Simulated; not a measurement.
Migration: Be started in the widest void in zincblende BP, 65 atoms, charge +2

These are results of DFT, PBEsol, PAW, plane waves, not measurements.

Command:

```sh
dft run in.yaml --threads 8 --pin off --max-ram 118750MiB --runs-dir r --events-out ev --progress --plain --backend cuda --devices 0, --max-vram 170GiB
```

The input less its lattice and atoms:

```yaml
crystal:
  symmetry: { detect: false }
kpoints:
  mp_grid: { grid: [1, 1, 1], shift: [0.25, 0.25, 0.25] }
hamiltonian:
  xc: pbesol
total_charge: 2
scf:
  occupations: { method: fermi_dirac, width: 0.01 }
neb:
  images: 5
  f_tol: 0.06
  max_iterations: 90
  relax_end_points: true
```

First end, relaxed:

```
B P Be
1.0
     9.04038    0.00000    0.00000
     0.00000    9.04038    0.00000
     0.00000    0.00000    9.04038
B P Be
32 32 1
Direct
  0.99885 0.99928 0.99914
  0.99936 0.99979 0.49944
  0.99936 0.49958 0.99965
  0.99863 0.50153 0.50137
  0.49915 0.99979 0.99965
  0.50109 0.99906 0.50137
  0.50109 0.50153 0.99892
  0.50187 0.50231 0.50217
  0.24749 0.24792 0.99831
  0.24824 0.24868 0.50097
  0.24949 0.74998 0.99958
  0.24815 0.75112 0.50142
  0.74954 0.24993 0.99959
  0.75069 0.24858 0.50142
  0.74982 0.75026 0.99959
  0.75013 0.75057 0.49978
  0.24749 0.99846 0.24778
  0.24949 0.99973 0.74982
  0.24824 0.50112 0.24854
  0.24815 0.50156 0.75098
  0.74954 0.99974 0.24979
  0.74982 0.99974 0.75011
  0.75069 0.50156 0.24844
  0.75013 0.49992 0.75042
  0.99803 0.24792 0.24779
  0.99929 0.24993 0.74984
  0.99929 0.74998 0.24979
  0.99931 0.75026 0.75011
  0.50068 0.24868 0.24854
  0.50113 0.24858 0.75098
  0.50113 0.75112 0.24844
  0.49948 0.75058 0.75042
  0.12367 0.12410 0.12395
  0.12351 0.12395 0.62623
  0.12351 0.62639 0.12381
  0.12435 0.62597 0.62583
  0.62595 0.12395 0.12381
  0.62554 0.12477 0.62583
  0.62554 0.62597 0.12463
  0.62690 0.62734 0.62720
  0.37427 0.37472 0.11807
  0.37533 0.37576 0.63156
  0.37485 0.87495 0.12429
  0.37509 0.87539 0.62590
  0.87452 0.37528 0.12429
  0.87496 0.37554 0.62590
  0.87472 0.87516 0.12474
  0.87510 0.87553 0.62567
  0.37427 0.11821 0.37456
  0.37485 0.12443 0.87481
  0.37533 0.63170 0.37561
  0.37509 0.62606 0.87525
  0.87452 0.12443 0.37514
  0.87472 0.12490 0.87501
  0.87496 0.62605 0.37539
  0.87510 0.62581 0.87537
  0.11779 0.37471 0.37456
  0.12400 0.37528 0.87481
  0.12400 0.87495 0.37514
  0.12445 0.87516 0.87501
  0.63128 0.37576 0.37561
  0.62562 0.37553 0.87525
  0.62562 0.87539 0.37539
  0.62538 0.87553 0.87538
  0.37404 0.37446 0.37431
```

The last end differs by the jump below and was relaxed too.

Atom 65 (Be) jumps. The converged band:

```
image  path length (Å)  energy (eV)  x of the mover (Å)  y (Å)  z (Å)
    0             0.00        0.000               3.381  3.385  3.384
    1             0.33        0.208               3.559  3.563  3.207
    2             0.66        0.667               3.745  3.749  3.020
    3             1.00        1.120               3.934  3.938  2.829
    4             1.33        1.300               4.122  4.126  2.638
    5             1.68        1.171               4.321  4.324  2.433
    6             2.04        1.056               4.500  4.504  2.244
```

Highest image (4):

```xyz
65
Lattice="9.0404 0.0000 0.0000 0.0000 9.0404 0.0000 0.0000 0.0000 9.0404" Properties=species:S:1:pos:R:3 pbc="T T T"
B     9.0220    9.0259    9.0327
B     9.0369    0.0005    4.5249
B     9.0401    4.5186    9.0360
B     0.0007    4.5211    4.5167
B     4.5147    0.0036    9.0360
B     4.5172    0.0047    4.5167
B     4.5151    4.5190    9.0054
B     4.5356    4.5395    4.5434
B     2.1841    2.1880    8.9860
B     2.2587    2.2626    4.5163
B     2.2610    6.7878    9.0307
B     2.1968    6.8221    4.5795
B     6.7839    2.2649    9.0307
B     6.8182    2.2007    4.5795
B     6.7698    6.7737    0.0086
B     6.7884    6.7923    4.5167
B     2.2550    9.0393    2.2569
B     2.2449    9.0375    6.7744
B     2.2365    4.5305    2.2433
B     2.2580    4.5203    6.7773
B     6.7788    0.0051    2.2578
B     6.7772    9.0283    6.7915
B     6.8119    4.5213    2.2627
B     6.7813    4.5209    6.7777
B     9.0354    2.2589    2.2569
B     9.0336    2.2488    6.7744
B     0.0012    6.7827    2.2578
B     9.0244    6.7811    6.7915
B     4.5266    2.2404    2.2433
B     4.5163    2.2620    6.7773
B     4.5173    6.8158    2.2627
B     4.5169    6.7853    6.7777
P     1.1006    1.1046    1.1363
P     1.1296    1.1335    5.6474
P     1.1281    5.6711    1.1128
P     1.1075    5.6468    5.6753
P     5.6672    1.1320    1.1128
P     5.6428    1.1114    5.6753
P     5.6374    5.6413    1.1475
P     5.6727    5.6767    5.6569
P     3.3284    3.3323    0.9732
P     3.3876    3.3915    5.6513
P     3.3838    7.9252    1.1218
P     3.3944    7.9280    5.6630
P     7.9213    3.3877    1.1218
P     7.9241    3.3983    5.6630
P     7.9034    7.9073    1.1336
P     7.9127    7.9167    5.6593
P     3.3833    1.1311    3.3925
P     3.3901    1.1153    7.8912
P     3.3465    5.7939    3.4426
P     3.3841    5.6628    7.8984
P     7.9219    1.1205    3.3930
P     7.9079    1.1274    7.9098
P     7.9250    5.6656    3.3996
P     7.9037    5.6536    7.9204
P     1.1271    3.3872    3.3925
P     1.1114    3.3940    7.8912
P     1.1166    7.9259    3.3930
P     1.1235    7.9119    7.9098
P     5.7900    3.3504    3.4426
P     5.6589    3.3880    7.8984
P     5.6617    7.9289    3.3996
P     5.6496    7.9076    7.9204
Be    4.1225    4.1264    2.6375
```

Q: What are the barriers forward and back?

A: 1.300 eV forward and 0.244 eV back, at the single k point (¼, ¼, ¼) without its symmetry partners and without charge corrections. The two differ because the ends are different sites or relaxed into different distortions; from the lower end the barrier is the larger one. The one k point singles out an axis, so the ends can be distorted along it and jumps that symmetry makes equal can differ. The highest image climbed; that it is a first-order saddle isn't proved.

Time: 14 s of wall time on one NVIDIA GB200 with 8 processor threads, on a host shared with other runs; peak host memory 2.1 GiB.
